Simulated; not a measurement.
## Is this Ta3TiGe8 structure a true minimum?

The structure comes from a generated guess, relaxed at this level; another structure or a mixture of phases may lie lower.

Computed with DFT PBE, scalar-relativistic, plane waves, PAW. Settings: cutoff 420 eV, Γ-centred mesh 8×8×4 on the computed 12-atom cell, Gaussian smearing of 0.10 eV; no spin polarisation.

The cell below (12 atoms, space group C222 (No. 21)) is relaxed within its symmetry.

```yaml
crystal:
  lattice:
    - [2.52271, -4.44935, 0.00000]
    - [2.52271, 4.44935, 0.00000]
    - [0.00000, 0.00000, 8.76971]
  atoms:
    - { symbol: Ti, position: [0.00000, 0.00000, 0.50000] }
    - { symbol: Ta, position: [0.50000, 0.00000, 0.74904] }
    - { symbol: Ta, position: [0.00000, 0.50000, 0.25096] }
    - { symbol: Ta, position: [0.50000, 0.50000, 0.00000] }
    - { symbol: Ge, position: [0.50000, 0.00000, 0.09065] }
    - { symbol: Ge, position: [0.00000, 0.50000, 0.58503] }
    - { symbol: Ge, position: [0.00000, 0.00000, 0.16079] }
    - { symbol: Ge, position: [0.50000, 0.50000, 0.65880] }
    - { symbol: Ge, position: [0.00000, 0.00000, 0.83921] }
    - { symbol: Ge, position: [0.50000, 0.50000, 0.34120] }
    - { symbol: Ge, position: [0.50000, 0.00000, 0.41497] }
    - { symbol: Ge, position: [0.00000, 0.50000, 0.90935] }
```

For the test it was strained at random (σ = 1.5 % a component), the atoms were moved at random (σ = 0.10 Å), and all was relaxed again on a coarse 6×6×4 mesh (in the run’s order of axes) with 0.20 eV smearing, with no symmetry imposed.

These runs have no spin–orbit coupling, which can matter for Ta.

Question: What happens?

Answer: It returns, within 1 meV/atom of the unmoved cell on that mesh and with the same symmetry when read at 0.1 Å. No instability shows in this cell; modes of other wave vectors, which need another repeat, aren't tested.

Wall times with 12 atoms in the input, where recorded: PBE single point, 30 s; PBE cell relaxation (2 runs), 4 to 8.6 min each. They ran on 4 threads of Intel Xeon at 2.5 GHz (Skylake/Cascade Lake). Launch command: `dft run input.yaml --threads 4 --pin off --max-ram 8192MiB --backend cpu --events-out ev --progress --plain --runs-dir out`. Each time covers all that its run computed. The hosts were shared, so the times are rough. The program was a development build.
